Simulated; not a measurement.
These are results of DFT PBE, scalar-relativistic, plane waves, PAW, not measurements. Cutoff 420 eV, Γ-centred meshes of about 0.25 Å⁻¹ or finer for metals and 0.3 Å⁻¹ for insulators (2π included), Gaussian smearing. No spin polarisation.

Temperature and zero-point effects are left out.

Two relaxed structures of ZrNb2N3:

A.

```
Zr Nb N
1.0
     5.13313   -1.55334    0.00000
     5.13313    1.55334    0.00000
    -1.75165    0.00000    5.36824
Zr Nb N
1 2 3
Direct
  0.14485 0.14485 0.82365
  0.58556 0.58556 0.32477
  0.35065 0.35065 0.53275
  0.97196 0.97196 0.43708
  0.74694 0.74694 0.67656
  0.20005 0.20005 0.20519
```

B.

```
Zr Nb N
1.0
     3.16981    0.00000    0.00000
    -1.58491    2.74514    0.00000
     0.00000    0.00000    7.72967
Zr Nb N
1 2 3
Direct
  0.00000 0.00000 0.00000
  0.66667 0.33333 0.33673
  0.33333 0.66667 0.66327
  0.00000 0.00000 0.50000
  0.66667 0.33333 0.82603
  0.33333 0.66667 0.17397
```

Question: Which is lower in energy, and by how much?

Answer: B is lower, by 256 meV/atom. A has space group Cm (No. 8), 14.3 Å³/atom and no gap on its mesh; B has Zr and Nb ordered on rock salt sites, space group P-3m1 (No. 164), 11.2 Å³/atom and no gap. Counting N atoms around Nb and Zr (those within 1.25 times the shortest such distance or 1.15 times the sum of covalent radii, 1.27 where that leaves under three), A has Zr 4, Nb 5 and B has Zr 6, Nb 6. The denser one is the lower, and pressure would at first widen the difference. In A, Zr is surrounded by 1 N at 2.05 Å, 2 N at 2.18 Å, 1 N at 2.35 Å, 3 Nb at 3.05–3.11 Å, 2 Zr at 3.11 Å and 4 Nb at 3.34–3.44 Å; Nb on its first site has 5 N at 2.15–2.18 Å, 5 Nb at 2.99–3.11 Å, 2 Zr at 3.11 Å and 2 Zr at 3.44 Å; around N on its first site lie 4 Nb at 2.15–2.16 Å and 1 Zr at 2.35 Å; 3 more sites not described. In B, Zr has 6 N at 2.27 Å, 6 Zr at 3.17 Å and 6 Nb at 3.18 Å; Nb is surrounded by 6 N at 2.22 Å, 9 Nb at 3.12–3.17 Å and 3 Zr at 3.18 Å; N on a site of symmetry -3m is surrounded by 6 Nb at 2.22 Å; 1 more site not described. Both come from trial cells of a structure search, whose lowest cell (P2_1/m, 11.2 Å³/atom) lies 18 meV/atom below the lower of the two.

With atoms moved at random, B (by 18 meV/atom) fell into a lower structure. A had no clear such test and can be a saddle point. Some candidate types were left out of the draw beforehand, so a known form may be missing.

Wall time of the runs, where recorded: PBE cell relaxation (3 runs, 6 to 12 atoms), 35 s to 3.3 min each on one thread; PBE phonon run, 4.1 min on 3 threads. They ran on Intel Xeon 6975P-C (Granite Rapids). Launch command of the longest: `dft run input.yaml --threads 3 --pin off --max-ram 7680MiB --backend cpu --events-out ev --progress --plain --runs-dir out`. Each time covers all that its run computed. The hosts were shared, and the program was a development build.
